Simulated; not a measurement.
Theory: DFT PBE, scalar-relativistic, plane waves, PAW. Several structures of Si4N from a search were relaxed, and the powder pattern of one of them was computed from 10° to 70° in 2θ (λ = 1.5406 Å).

Cu Kα1 powder pattern (kinematic, no thermal factors).
```csv
2θ (°),relative intensity
11.79,3
23.70,40
26.92,100
29.48,88
35.88,5
36.17,23
45.43,46
47.56,70
53.81,24
55.49,11
56.34,34
56.95,11
60.98,5
61.18,6
61.78,1
67.87,14
68.63,11
```

Question: Which structure gives it?
A.

Space group P-1 (No. 2). a = 2.788 Å, b = 2.788 Å, c = 22.532 Å, α = 90.67°, β = 90.21°, γ = 119.99°
```tsv
atom	site	symmetry	x	y	z
Si	2i	1	0.5061	0.0089	0.5554
Si	2i	1	0.5166	0.0233	0.6645
Si	2i	1	0.5391	0.0556	0.8819
Si	2i	1	0.5283	0.0404	0.7754
N	2i	1	0.8752	0.7262	0.9091
```

B.

Space group P-6m2 (No. 187). a = 3.821 Å, b = 3.821 Å, c = 7.502 Å, α = 90.00°, β = 90.00°, γ = 120.00°
```
atom  site  symmetry       x       y       z
  Si    2g       3m. 0.0000  0.0000  0.7807
  Si    2h       3m. 0.3333  0.6667  0.3443
   N    1a      -6m2  0.0000  0.0000  0.0000
```

C.

Space group P-3m1 (No. 164). a = 2.836 Å, b = 2.836 Å, c = 21.322 Å, α = 90.00°, β = 90.00°, γ = 120.00°
```
atom  site  symmetry       x       y       z
  Si    2d       3m. 0.3333  0.6667  0.0489
  Si    2d       3m. 0.3333  0.6667  0.1668
  Si    2c       3m. 0.0000  0.0000  0.3760
  Si    2c       3m. 0.0000  0.0000  0.2630
   N    2d       3m. 0.6667  0.3333  0.4036
```

D.

Space group P31c (No. 159). a = 5.741 Å, b = 5.741 Å, c = 4.917 Å, α = 90.00°, β = 90.00°, γ = 120.00°
```csv
atom,site,symmetry,x,y,z
Si,6c,1,0.9467,0.7027,0.8732
Si,2b,3..,0.3333,0.6667,0.7966
N,2b,3..,0.3333,0.6667,0.4180
```

Answer: B. Its strongest line, at 2θ = 26.92°, has d = λ/(2 sin θ) = 3.309 Å and is the (1 0 0) reflection of the conventional P-6m2 cell with a = 3.821 Å, c = 7.502 Å. The others have their strongest lines at 31.1° (P31c); 37.2° (P-1); 37.6° (P-3m1). In energy it lies 97 meV/atom above the lowest of those shown.

These are computed cells and needn't be stable.

Time and hardware: 4 of the runs behind this (PBE cell relaxation; inputs of 5 to 10 atoms) took 39 s to 3.3 min of wall time each, on one thread of Intel Xeon Platinum 8375C (Ice Lake). Launch command: `dft run input.yaml --threads 1 --pin off --max-ram 2560MiB --backend cpu --events-out ev --progress --plain --runs-dir out`. The hosts were shared, so the times are rough. The program was a development build.
